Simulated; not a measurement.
Elements on the sites of an ideal bcc lattice, at a guessed lattice constant:

```xyz
12
Lattice="-3.3412 -3.3412 3.3412 -3.3412 3.3412 -3.3412 1.6706 -5.0118 -5.0118" Properties=species:S:1:pos:R:3 pbc="T T T"
Cu   -5.0118   -1.6706   -1.6706
Cu   -1.6706    1.6706   -1.6706
Hf   -3.3412   -3.3412   -3.3412
Hf   -3.3412    0.0000   -3.3412
Hf   -3.3412   -3.3412    0.0000
Hf   -3.3412    0.0000    0.0000
Ta   -1.6706   -1.6706   -5.0118
Ta   -1.6706   -5.0118   -1.6706
Ta    0.0000   -3.3412   -3.3412
Ta   -1.6706   -1.6706   -1.6706
Ta   -1.6706   -1.6706    1.6706
Ta    0.0000    0.0000    0.0000
```

Cell and atoms were relaxed without symmetry on coarser meshes and computed once more. Method: DFT PBE, scalar-relativistic, plane waves, PAW.

Cutoff 420 eV; k points 6×6×5 on the computed 12-atom cell (Γ-centred); Gaussian smearing, width 0.10 eV; no spin polarisation.

The relaxation ran on 3×3×2 (shifted) and then 4×4×3 k points with a smearing of 0.1 eV, from sites shaken by 0.02 Å.

Question: What does the relaxation give?

Answer: A volume of 18.60 Å³/atom and no gap on the mesh. It lies 0.10 eV/atom above the elements' standard states (static lattices, no corrections for gases). The atoms leave their sites by 0.23 Å (root mean square) and 0.40 Å at most, and the cell stretches by up to 4.6 % at fixed volume.

```xyz
12
Lattice="-3.1051 -3.4534 3.3349 -3.3115 3.5343 -3.4609 1.5711 -5.1433 -4.9479" Properties=species:S:1:pos:R:3 pbc="T T T"
Cu   -4.8966   -1.3607   -1.9128
Cu   -1.5966    1.4512   -1.4758
Hf   -3.3308   -3.1055   -3.2876
Hf   -3.1236    0.1938   -3.5155
Hf   -3.1651   -3.3709   -0.1082
Hf   -3.3566   -0.1167    0.0561
Ta   -1.5676   -1.8429   -5.2171
Ta   -1.6056   -5.1417   -1.7925
Ta   -0.0022   -3.4141   -3.2919
Ta   -1.4764   -1.6325   -1.6560
Ta   -3.3307   -3.3662   -6.6677
Ta   -1.7350   -1.6992   -8.2627
```

Spin-orbit coupling is left out, which matters for the bands of heavy elements.

Cost: 2 runs of about 20 core-minutes in all (earlier runs that led there not counted), on Arm Neoverse V1 (shared hosts).